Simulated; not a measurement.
Method: DFT PBE, scalar-relativistic, plane waves, PAW. Several structures of PdPtSe4 were relaxed, and the powder pattern of one of them was computed from 10° to 70° in 2θ (λ = 1.5406 Å; lines under 1 % are left out).

Cu Kα1 powder pattern (kinematic, no thermal factors).
2θ (°) (relative intensity): 15.37 (5), 17.83 (7), 19.38 (100), 23.56 (12), 23.69 (12), 24.71 (17), 24.96 (2), 29.00 (7), 29.22 (7), 30.17 (16), 31.03 (18), 31.75 (6), 33.00 (2), 34.03 (1), 34.61 (10), 35.41 (6), 35.50 (6), 36.11 (7), 36.11 (18), 36.46 (16), 36.68 (10), 36.73 (16), 37.03 (10), 39.34 (2), 39.37 (1), 39.81 (2), 40.14 (2), 42.32 (4), 42.52 (12), 43.83 (10), 45.13 (2), 45.42 (2), 45.71 (2), 46.15 (9), 48.20 (8), 48.48 (8), 49.78 (15), 49.85 (14), 50.37 (6), 50.66 (3), 50.85 (12), 51.06 (12), 51.20 (3), 51.39 (4), 52.86 (2), 53.00 (1), 54.66 (11), 54.98 (11), 56.49 (3), 57.40 (2), 57.77 (5), 57.95 (5), 58.02 (3), 58.20 (3), 58.62 (4), 59.17 (4), 59.31 (1), 60.10 (4), 60.59 (4), 61.52 (1), 61.81 (1), 62.34 (2), 62.82 (2), 64.70 (3), 68.60 (2), 68.88 (1), 69.05 (1), 69.23 (2)

**Question.** Which structure gives it?
A. Space group P2_1/c (No. 14), monoclinic, a = 5.759 Å, b = 5.920 Å, c = 9.153 Å, β = 90.6°. Pd is surrounded by 4 Se at 2.46–2.47 Å; Pt is surrounded by 4 Se at 2.45 Å; Se on its first site has 1 Se at 2.43 Å, 1 Pt at 2.45 Å and 1 Pd at 2.46 Å; 1 more site not described.
B. Space group C2/m (No. 12), monoclinic, a = 5.644 Å, b = 7.349 Å, c = 11.642 Å, β = 90.9°. Around Pd lie 4 Se at 2.49 Å and 2 Pt at 2.82 Å; Pt is surrounded by 4 Se at 2.47 Å and 2 Pd at 2.82 Å; around Se lie 1 Pt at 2.47 Å, 1 Pd at 2.49 Å and 2 Se at 2.82 Å.
C. Space group P-3m1 (No. 164), trigonal, a = 3.793 Å, c = 10.305 Å. Pd is surrounded by 6 Se at 2.54 Å; Pt has 6 Se at 2.54 Å; around Se on its first site lie 3 Pt at 2.54 Å; 1 more site not described.

**Answer.** A. Its strongest line, at 2θ = 19.38°, has d = λ/(2 sin θ) = 4.576 Å and is the (0 0 2) reflection of the conventional P2_1/c cell with a = 5.759 Å, b = 5.920 Å, c = 9.153 Å, β = 90.6°. The others have their strongest lines at 33.6° (B); 32.3° (C).

The cells needn't be stable.
